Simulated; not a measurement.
# ZrGeSe: forces, levels, charges and fields

Aim: for ZrGeSe, a known structure type filled with other elements, at an estimated volume, find its forces and stress, its levels, and how its atoms share the electrons. The atoms and the cell stay fixed.

Method: DFT, PBE, no spin polarisation, plane waves, PAW.

### Step 1. Geometry

Symmetry: P4/nmm, No. 129, tetragonal system. The conventional cell has a = 3.666 Å, b = 3.666 Å, c = 8.124 Å, α = 90.00°, β = 90.00°, γ = 90.00°. Around Ge (site symmetry -4m2) lie 4 Ge at 2.59 Å and 4 Zr at 2.90 Å. Zr (site symmetry 4mm) has 5 Se at 2.72 to 2.80 Å and 4 Ge at 2.90 Å as nearest neighbours. Se (site symmetry 4mm) has 5 Zr at 2.72 to 2.80 Å as nearest neighbours.

Its coordinates follow in the input file.

The run starts from a saved solution of this cell (checkpoint.read), perhaps found on another mesh.

### Step 2. The run

The input, input.yaml:

```yaml
crystal:
  lattice:
    - [3.66613, 0.0, 0.0]
    - [0.0, 3.66613, 0.0]
    - [0.0, 0.0, 8.124387]
  atoms:
    - { symbol: Ge, position: [0.0, 0.0, 0.0] }
    - { symbol: Ge, position: [0.5, 0.5, 0.0] }
    - { symbol: Zr, position: [0.0, 0.5, 0.277] }
    - { symbol: Zr, position: [0.5, 0.0, 0.723] }
    - { symbol: Se, position: [0.0, 0.5, 0.622] }
    - { symbol: Se, position: [0.5, 0.0, 0.378] }
  symmetry: { tolerance: 0.0003 }
kpoints:
  mp_grid: { grid: [9, 9, 4], shift: [0, 0, 0] }
  band_path:
    path:
      - [0.0, 0.0, 0.0]
      - [0.0, 0.5, 0.0]
      - [0.5, 0.5, 0.0]
      - [0.0, 0.0, 0.0]
      - [0.0, 0.0, 0.5]
      - [0.0, 0.5, 0.5]
      - [0.5, 0.5, 0.5]
      - [0.0, 0.0, 0.5]
      - [0.0, 0.5, 0.0]
      - [0.0, 0.5, 0.5]
      - [0.5, 0.5, 0.0]
    npoints: 6
magnetization:
  spin_polarized: false
scf:
  occupations: { method: fermi_dirac, width: 0.0255 }
  lower_state_search: "off"
  max_iter: 200
hamiltonian:
  pseudopotentials: { kind: paw }
  xc: pbe
basis:
  ecutwfc: 420
  fft_grid_basis: typed
output:
  forces: true
  stress: true
  eigenvalues: true
  bader: true
  populations: true
  elf: true
  write_potential: true
  volumetric_format: npy
  dos:
    e_range: [-12, 8]
    de: 0.05
    projected: { site_lists: { Ge: [Ge], Se: [Se], Zr: [Zr] } }
checkpoint:
  read: saved_state
```

The log of the run:

```text
Warning: checkpoint.read: basis.xc_grid differs: saved 1, current 2 (points along each axis for each point of the dense box; where the key is left out runs that use forces, runs that use the stress, dielectric runs by a finite field, finite-displacement phonons, runs of phonons.displacement_patterns under a GGA or a meta-GGA, phonons by method: dfpt, dielectric runs by the response, runs on support functions, runs on PAW files under a meta-GGA or a hybrid on one, runs at kind: all_electron or under a hybrid on a GGA, runs under a text's formulas of a gradient, and runs on PAW files that evaluate rPW86 or Becke's exchange or LYP's correlation can take a finer level, which can go by the root key accuracy; a number is taken as typed: the saved number, typed, holds this deck to the state's level, where the deck is accepted there); the SCF iterates at this deck's level from the saved density; a trajectory continued from that state goes on on another energy surface; basis.xc_grid: 1, typed and accepted, keeps it on the saved one
Warning: RAYON_NUM_THREADS=1 ignored (pool sized by the plan → 1); use --threads N
Engine: dft, x86_64-unknown-linux-gnu
Pseudopotentials: kind: paw
Pseudopotential: Ge, paw, valence charge 14, recommended cutoff 420 eV (normal), Ge.paw
Pseudopotential: Zr, paw, valence charge 12, recommended cutoff 420 eV (normal), Zr.paw
Pseudopotential: Se, paw, valence charge 16, recommended cutoff 420 eV (normal), Se.paw
Functional definition: PBE
  parameter kappa = 0.804
  parameter beta = 0.06672455060314922
  exchange = pbe_x(kappa = kappa, mu = beta*pi^2/3)
  correlation = pbe_c(beta = beta)
Crystal: 6 atoms, lattice volume = 109.196 Å³
Basis set: ecut = 420 eV, 2131 PW (Γ), exchange–correlation on 50×50×120 points (8 copies of the dense FFT grid, shifted against one another)
Bands: 51, of which v1, the nominal top of the filled ones, is band 42 counted from 1 (41 counted from 0)
Symmetry: 16 space group operations
Space group: P4/nmm (ITA 129), of the structure as read, at distance tolerance 1.4e-3 Å
k-points: 45 of 324
Non-local potential: Ge, projectors of the file, l = 0: 2, l = 1: 2, l = 2: 3, l = 3: 1
Non-local potential: Zr, projectors of the file, l = 0: 3, l = 1: 2, l = 2: 2, l = 3: 2
Non-local potential: Se, projectors of the file, l = 0: 2, l = 1: 2, l = 2: 3, l = 3: 1
PAW form: soft (Blöchl's): semilocal exchange-correlation on the pseudo side does not see the compensation charge
PAW one-centre angular grid: Ge, 590 points (default); XC on 64 Gauss nodes
PAW one-centre angular grid: Zr, 590 points (default); XC on 64 Gauss nodes
PAW one-centre angular grid: Se, 590 points (default); XC on 64 Gauss nodes
Initial density: read from a saved state, or passed on in memory by an earlier SCF of this step, an earlier step, the calling program or the single point that the run made first
Initial wavefunctions: pseudopotential atomic-orbital guess
Functional: x = pbe(κ = 0.804, μ = 0.2195149727645171), c = pbe(β = 0.06672455060314922)
iter 1 solved again at ethr=8.72e-6 eV; its pass at ethr=3.10e-3 eV (dr2=7.32e-3 eV) is discarded
SCF iter   1: F=—  HF=-27901.749085 eV  |F-HF|=—  |Δ(HF+E_count)|=         —  Δρ=1.69e-3  dr2=7.12e-3  ethr=8.72e-6  ⟨swp⟩=2.2  Hψ=12686  notcnv=0
preconditioner: auto → Kerker (q_TF=auto, 2.612 Å⁻¹)  [metal: Δε(μ)=0.009 eV  Ē_g=8.230 eV  σ=0.025 eV  W_gap=0.09  n_scr=38 (ndim 8)  ℏωp=18.8 eV  f_vac=0.000  D(μ)=1.48/eV (n_scr^D=4)]
SCF iter   2: F=—  HF=-27901.749130 eV  |F-HF|=—  |Δ(HF+E_count)|=   4.43e-5  Δρ=8.85e-4  dr2=2.26e-3  ethr=8.47e-6  ⟨swp⟩=1.7  Hψ=2340  notcnv=0
SCF iter   3: F=—  HF=-27901.749147 eV  |F-HF|=—  |Δ(HF+E_count)|=   1.72e-5  Δρ=2.71e-4  dr2=3.60e-4  ethr=2.70e-6  ⟨swp⟩=1.9  Hψ=2361  notcnv=0
SCF iter   4: F=—  HF=-27901.749089 eV  |F-HF|=—  |Δ(HF+E_count)|=   5.80e-5  Δρ=1.29e-4  dr2=7.65e-5  ethr=4.28e-7  ⟨swp⟩=2.0  Hψ=3827  notcnv=0
SCF iter   5: F=—  HF=-27901.749078 eV  |F-HF|=—  |Δ(HF+E_count)|=   1.14e-5  Δρ=6.92e-5  dr2=1.10e-5  ethr=9.11e-8  ⟨swp⟩=2.0  Hψ=3372  notcnv=0
SCF iter   6: F=—  HF=-27901.749078 eV  |F-HF|=—  |Δ(HF+E_count)|=   5.79e-7  Δρ=2.26e-5  dr2=6.85e-7  ethr=1.30e-8  ⟨swp⟩=3.0  Hψ=4137  notcnv=0
SCF iter   7: F=—  HF=-27901.749078 eV  |F-HF|=—  |Δ(HF+E_count)|=   4.63e-7  Δρ=1.08e-5  dr2=1.96e-7  ethr=8.15e-10  ⟨swp⟩=2.0  Hψ=4084  notcnv=0
SCF iter   8: F=-27901.749078 eV  HF=-27901.749078 eV  |F-HF|=7.88e-9  |Δ(HF+E_count)|=   3.14e-8  Δρ=2.74e-6  dr2=1.30e-8  ethr=1.19e-10  ⟨swp⟩=7.2  Hψ=12535  notcnv=0
the search or the solves at the SCF's close seem to have found levels that the self-consistency loop had missed (the run counts 1). By its estimate they hold under 1e-12 electrons; where the run keeps them, the occupations were computed again with them
SCF 1 converged in 8 iterations: F = -27901.749078 eV  dr2 = 1.30e-8
NSCF: frozen V_eff on 61 k-points
SCF converged after 8 iterations
Free energy (F): -27901.749078 eV
Harris-Foulkes:  -27901.749078 eV  (|F-HF|=7.88e-9)
Internal energy: -27901.746088 eV  (E = F + TS)
E sigma→0 (E₀):  -27901.747583 eV
Entropy (-TS):   -0.002989 eV (-0.498 meV/atom)
Fermi energy:    14.937815 eV
--- Per-component energies (eV) ---
  E_band       = -905.276794
  E_kinetic    = 1139.583933
  E_local      = -9418.855385  (includes V_loc(G=0)·N_el)
  E_nonlocal   = -196.612523
  E_hartree    = 4317.859792
  E_xc         = -691.079227
  E_vxc        = -718.760512  (∫ρ·V_xc dr)
  E_paw        = -13769.273723  (= ΣΔE_a)
  E_vpaw       = -346.352756  (= ΣTr[D̂ρ^β])
  E_aug_tail   = -0.000541  (compensation charges beyond the density's cutoff)
  E_ewald      = -9283.368414
  E_smearing   = -0.002989  (= −TS)
  E_closure    = -0.000000  (closes the sum)
  Σ components = -27901.749078   (vs F -27901.749078, Δ=0.00e0)
--- Forces (eV/Å), atoms counted from 1 ---
  atom   1  Ge     0.00000000     0.00000000     0.00000000
  atom   2  Ge     0.00000000     0.00000000     0.00000000
  atom   3  Zr     0.00000000     0.00000000    -1.55456374
  atom   4  Zr     0.00000000     0.00000000     1.55456374
  atom   5  Se     0.00000000     0.00000000    -0.32368902
  atom   6  Se     0.00000000     0.00000000     0.32368902
  max |Σ_I F_I| component: 5.55e-17 eV/Å
--- Stress (GPa, compression-positive) ---
        9.183960       0.000000       0.000000
        0.000000       9.183960       0.000000
        0.000000       0.000000       6.303650
  P = ⅓ Tr σ = 8.2239 GPa (82.239 kbar)
--- Band table (eV; the first three rows and the last of 45) ---
  k-point 0: bands = ["-34.7337", "-34.7334", "-33.6024", "-33.5999", "-33.5919", "-33.5905", "-33.5739", "-33.5739", "-33.5711", "-33.5711", "-33.5672", "-33.5666", "-12.8436", "-12.7832", "-12.7695", "-12.7695", "-12.7646", "-12.7646", "-9.9097", "-9.7909", "-9.6751", "-9.6436", "-9.6436", "-9.5598", "-9.5419", "-9.5419", "-9.4977", "-9.4510", "-0.4978", "1.0048", "2.6735", "9.0677", "9.6679", "10.8904", "10.8904", "11.0214", "12.3173", "12.3173", "12.6000", "13.0636", "13.0636", "14.1096", "14.2874", "15.5554", "15.7754", "15.9711", "16.0655", "16.0655", "17.9873", "18.4570", "18.4570"]
  k-point 1: bands = ["-34.7338", "-34.7333", "-33.6024", "-33.5999", "-33.5919", "-33.5905", "-33.5739", "-33.5739", "-33.5711", "-33.5711", "-33.5672", "-33.5666", "-12.8396", "-12.7873", "-12.7706", "-12.7706", "-12.7635", "-12.7635", "-9.9097", "-9.7910", "-9.6750", "-9.6436", "-9.6436", "-9.5598", "-9.5419", "-9.5419", "-9.4977", "-9.4510", "-0.4637", "0.9360", "2.7042", "8.6760", "10.4569", "10.9008", "10.9008", "11.0626", "12.2805", "12.2805", "12.4286", "13.0725", "13.0725", "13.3202", "14.5403", "15.7801", "15.7852", "15.9601", "16.2113", "16.2113", "17.8515", "18.2245", "18.2245"]
  k-point 2: bands = ["-34.7339", "-34.7332", "-33.6024", "-33.5999", "-33.5919", "-33.5905", "-33.5739", "-33.5739", "-33.5711", "-33.5711", "-33.5672", "-33.5666", "-12.8348", "-12.7922", "-12.7714", "-12.7714", "-12.7626", "-12.7626", "-9.9097", "-9.7910", "-9.6750", "-9.6436", "-9.6436", "-9.5598", "-9.5419", "-9.5419", "-9.4977", "-9.4510", "-0.4268", "0.8663", "2.7332", "8.4781", "10.9116", "10.9116", "11.1101", "11.6304", "12.0248", "12.2444", "12.2444", "12.2754", "13.0808", "13.0808", "14.7857", "15.7964", "15.9477", "16.1079", "16.3877", "16.3877", "17.5697", "17.9700", "17.9700"]
  k-point 44: bands = ["-34.7184", "-34.7184", "-33.5962", "-33.5961", "-33.5896", "-33.5895", "-33.5745", "-33.5744", "-33.5710", "-33.5710", "-33.5675", "-33.5675", "-12.9154", "-12.9138", "-12.9087", "-12.9069", "-12.7728", "-12.7718", "-9.7799", "-9.7684", "-9.6582", "-9.6549", "-9.6519", "-9.6511", "-9.5359", "-9.5328", "-9.5008", "-9.4933", "0.9345", "0.9870", "6.3472", "6.8758", "8.2823", "8.5063", "9.0252", "9.2798", "11.0804", "11.2452", "11.3509", "11.4405", "12.4611", "12.5871", "16.4155", "16.4193", "17.1549", "17.1556", "17.5815", "17.7377", "18.2480", "18.7186", "19.2750"]
--- Löwdin populations: 6 sites ---
  site symbol       q [e]
     0     Ge     14.1573
     1     Ge     14.1573
     2     Zr     11.5625
     3     Zr     11.5625
     4     Se     16.1736
     5     Se     16.1736
  spilling = 0.002537 (of n_electrons = 84.000000)
--- Bader charges: 6 sites ---
  site symbol  charge [e]  shift [e]
     0     Ge     -0.5243     0.0000
     1     Ge     -0.5243     0.0000
     2     Zr      1.5906     0.0005
     3     Zr      1.5907     0.0005
     4     Se     -1.0663     0.0005
     5     Se     -1.0663     0.0005
  estimated error of the sums over rays = 6.9e-4 e
```

Run time: 2.3 min. Hardware: 1 thread of an x86-64 CPU, shared host; peak memory 0.59 GiB.

### Step 3. How far from equilibrium

The largest forces, with each atom's nearest neighbour:

```tsv
atom	force (eV/Å)	nearest	distance (Å)	direction
Zr3	1.555	Se6	2.72	(others are as near)
Zr4	1.555	Se5	2.72	(others are as near)
Se5	0.324	Zr4	2.72	(others are as near)
Se6	0.324	Zr3	2.72	(others are as near)
```

Principal stresses (compression positive): 6.30, 9.18, 9.18 GPa; their mean, the pressure, is 8.22 GPa.

### Step 4. Bands along the path

Levels near the Fermi level at the path's corners (eV):

```tsv
point	band 41	band 42	band 43	band 44	band 45	band 46
Γ	-1.87	-0.83	-0.65	0.62	0.84	1.03
X	-0.50	-0.50	0.86	0.86	1.68	1.68
M	-2.31	-2.31	2.38	2.38	2.68	2.68
Γ	-1.87	-0.83	-0.65	0.62	0.84	1.03
Z	-1.86	-1.86	-0.15	0.86	1.01	1.17
R	-0.21	-0.21	1.08	1.08	1.76	1.76
A	-2.38	-2.38	1.53	1.53	2.36	2.36
Z	-1.86	-1.86	-0.15	0.86	1.01	1.17
X	-0.50	-0.50	0.86	0.86	1.68	1.68
R	-0.21	-0.21	1.08	1.08	1.76	1.76
M	-2.31	-2.31	2.38	2.38	2.68	2.68
```

The same bands between the corners:

```
distance (1/Å)  band 43  band 44
          0.00    -0.65     0.62
          0.29     0.35     0.62
          0.57     0.46     0.71
          0.86     0.86     0.86
          1.14     1.35     1.35
          1.43     1.57     1.57
          1.71     2.38     2.38
          2.12     1.27     1.44
          2.52     0.47     1.08
          2.93    -0.65     0.62
          3.05    -0.52     0.72
          3.18    -0.28     0.85
          3.31    -0.15     0.86
          3.60     0.43     0.47
          3.88     0.29     0.58
          4.17     1.08     1.08
          4.46     1.02     1.02
          4.74     1.24     1.24
          5.03     1.53     1.53
          5.43     1.24     1.31
          5.83     0.04     1.29
          6.24    -0.15     0.86
          6.55     0.47     0.47
          6.86     0.44     0.68
          7.18     0.86     0.86
          7.31     0.89     0.89
          7.44     1.00     1.00
          7.56     1.08     1.08
          7.88     1.23     1.23
          8.19     1.60     1.60
          8.51     2.38     2.38
```

### Step 5. States by energy

Counts of states in windows (eV from the Fermi level; tetrahedra), total and projected:

```tsv
from	to	total	Ge s	Ge p	Se p	Zr d
-8.0	-7.0	0.51	0.27	0.14	0.02	0.07
-7.0	-6.0	3.07	0.20	0.27	1.81	0.53
-6.0	-5.0	2.00	0.13	0.39	1.00	0.33
-5.0	-4.0	3.72	0.10	0.43	2.10	0.87
-4.0	-3.0	4.53	0.08	0.89	2.36	1.04
-3.0	-2.0	3.04	0.07	1.22	0.61	1.05
-2.0	-1.0	3.07	0.06	1.06	0.61	1.23
-1.0	0.0	1.15	0.05	0.32	0.16	0.57
0.0	1.0	1.99	0.11	0.15	0.13	1.46
1.0	2.0	5.85	0.34	0.56	0.34	4.03
```

The bands computed are complete only to about 3.0 eV above the Fermi level.

### Step 6. How the electrons are shared

By element, from the tables in the log (a charge is positive for electrons lost): Löwdin charges also hold the electrons that the projection spills.

```tsv
element	atoms	Bader charge (e)	Bader volume (Å³)	Löwdin charge (e)
Ge	2	-0.52	18.6	-0.16
Zr	2	+1.59	13.7	+0.44
Se	2	-1.07	22.3	-0.17
```

Löwdin charges rest on a small set of atomic orbitals that misses 0.3 % of the electrons, so they need not add up to the cell's charge and can differ from Bader's even in sign.

### Step 7. Maps of the fields

Maps in the plane spanned by b and c at height 0.000 along a (axes of the input's cell), one cell: b runs left to right (11 points from zero), c bottom to top (25 points), 90° apart. Inside the augmentation spheres the fields are the smooth ones.

Valence density. Ten steps from '0' (0.06 e/Å³) to '9' (56.90 e/Å³), finer at the low end (step k begins (100^(k/10) - 1)/99 of the way up):
```
75200000025
22100000012
11000000001
00000000000
00000000000
00000000000
00001111000
00013553100
00014884100
00014884100
00012442100
00001221000
00000110000
00000000000
00000110000
00002332000
00013443100
00024444200
00024444200
00012332100
00001111000
11000000001
22100000012
75200000025
97200000027
```

ELF. Ten even steps from '0' (0.04) to '9' (0.85):
```
00332002330
33441001443
55530000355
77410000147
54212222124
22356776532
23688888863
23898668983
14896116984
13786226873
01688778861
00379999730
00148998410
00012332100
10001331000
11027997201
21069779601
21179119711
21169669611
54138998314
77522332257
56751001576
34563113654
00344224430
80243113420
```

Atoms within 0.2 Å of the plane, in fractions of b and c: Ge at (0.00, 0.00), Zr at (0.50, 0.28), Se at (0.50, 0.62).

At the density minimum on some short contacts:

```tsv
contact	length (Å)	minimum at (fraction)	density (e/Å³)	ELF
Ge1–Ge2	2.592	0.50	0.360	0.55
Zr3–Se6	2.719	0.47	0.334	0.27
Ge1–Zr3	2.902	0.53	0.258	0.32
```

### Step 8. Summary of results

| quantity | value |
| --- | --- |
| largest force | 1.555 eV/Å on Zr |
| pressure | 8.2 GPa |
| formation energy (elements from separate runs) | -0.99 eV/atom |
| character | metal |
| density of states, mean within 0.25 eV of the Fermi level | 0.72 per eV per cell |
| Bader charges | Ge -0.52, Zr +1.59, Se -1.07 e |

What this shows: Bands cross the Fermi level: a metal; within 0.25 eV of the Fermi level the density of states averages 0.72 per eV per cell, mostly Zr d (69 %) and Ge p (12 %), but it varies sharply: 0.33 at the Fermi level itself, on this mesh. By Bader's partition Zr gives up most (+1.59 e) and Se takes most (-1.07 e). Against the elements' reference phases (Ge diamond, Zr hcp, Se trigonal (grey) selenium; separate runs with the same functional) the formation energy is -0.99 eV per atom, so it holds against falling apart into elements. The atoms are not at rest: the largest force, 1.55 eV/Å, acts on Zr.
